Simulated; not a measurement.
Method: PBE, no spin polarisation; PAW, plane waves to 420 eV, 9×9×6 Γ-centred mesh, fermi-dirac occupations (width 0.1 eV), atoms fixed.

Computed maps in the lattice plane spanned by b (left to right, 4.61 Å, 14 points from zero) and c (bottom to top, 5.42 Å, 16 points from zero), 90° apart, at height 0.667 along a. The fields are smooth PAW ones with compensation charges, not the true ones near nuclei.

Valence density. Digits on a logarithmic scale: 0 up to 0.03 e/Å³, each further digit a factor of 1.6, 9 from 1.3 e/Å³ up:
```
22468975322332
22468975322222
22467764322222
23567775322222
34789987533333
46898898643333
46896589754444
46898788654444
45789997544454
44577876444444
33345543333444
22222222223333
21111111122332
21122221112232
22234433222332
22356654222333
```

ELF. Ten even steps from '0' (0.00) to '9' (1.00):
```
01899999300000
01699998200000
00146652000000
00245542101221
12787787411342
15882168622453
25850028622563
23771058523664
22688887314665
31378885125676
31135641125676
31000000124554
10000000011111
00123321000000
00389985100000
01799998200110
```

The cell is BaSrGeH. Which atoms lie within 0.2 Å of this plane, and where (fractions of b and c)?

H at (0.33, 0.91), Ba at (0.33, 0.56). The whole cell:
```
Sr H Ge Ba
1.0
     4.60934    0.00000    0.00000
    -2.30467    3.99181    0.00000
     0.00000    0.00000    5.42485
Sr H Ge Ba
1 1 1 1
Direct
  0.00000 0.00000 0.00000
  0.66670 0.33330 0.90560
  0.33330 0.66670 0.44020
  0.66670 0.33330 0.55850
```

Origin: a known structure type with other elements, at an estimated volume, so it need not be a known compound. Caveats: atoms or cell far from equilibrium.

Cost: the run behind this (4 atoms in its input) took 41 s (wall time) on one thread (processor not recorded). The program was a development build.
